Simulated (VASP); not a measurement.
Runs of VASP 6.6.1 on RhO2. Symmetry: Fm-3m, No. 225, cubic system. The conventional cell has a = 4.794 Å, b = 4.794 Å, c = 4.794 Å, α = 90.00°, β = 90.00°, γ = 90.00°. Rh (site symmetry m-3m) has 8 O at 2.08 Å as nearest neighbours. Around O (site symmetry -43m) lie 4 Rh at 2.08 Å. The cell comes from a database or a generator and needn't be the stable form of this composition.

```csv
potentials or basis,gap on the mesh (eV),pressure (GPa),relaxed volume (Å³/atom)
"VASP PAW PBE potentials, release 64 (Rh, O)",none,-0.1,9.85
"VASP PAW PBE potentials, release 64 (Rh_sv_GW, O_GW)",none,-0.1,9.86
"VASP PAW PBE potentials, release 64 (Rh_pv, O_s)",none,-0.3,9.90
"VASP PAW PBE potentials, release 64 (Rh_pv, O)",none,-0.1,9.87
"VASP PAW PBE potentials, release 54 (Rh, O)",none,-0.1,9.85
"VASP PAW PBE potentials, release 64 (Rh_GW, O_GW)",none,-0.1,(a)
"VASP PAW PBE potentials, release 54 (Rh_pv, O)",none,-0.1,9.87
```

Alike in all rows: task relaxation of cell and atoms; level PBE; no spin polarisation; cell relaxed; k mesh 10 × 10 × 10; cutoff (eV) 900; smearing fermi-dirac 0.05 eV.

Task: Estimate the missing entries.

Result: (a) 9.84.

Caveats: an odd number of electrons without spin polarisation forces a metal; a magnetic or distorted state may lie lower.

A k mesh can miss the band edges, and the runs leave out spin-orbit coupling on Rh.

A gap of «none» marks a metal or a gap under the smearing width.

The runs don't all hold the same shells in valence.

Cost: 7 timed runs behind this (PBE cell relaxation; inputs of 3 atoms) took 92 s to 3.3 min of wall time each (median 1.9 min), on one MPI rank of AMD EPYC 9R45 (Zen 5). Launch command: `mpirun -np 1 vasp_std > vasp.out`. The hosts were shared, so the times are rough.
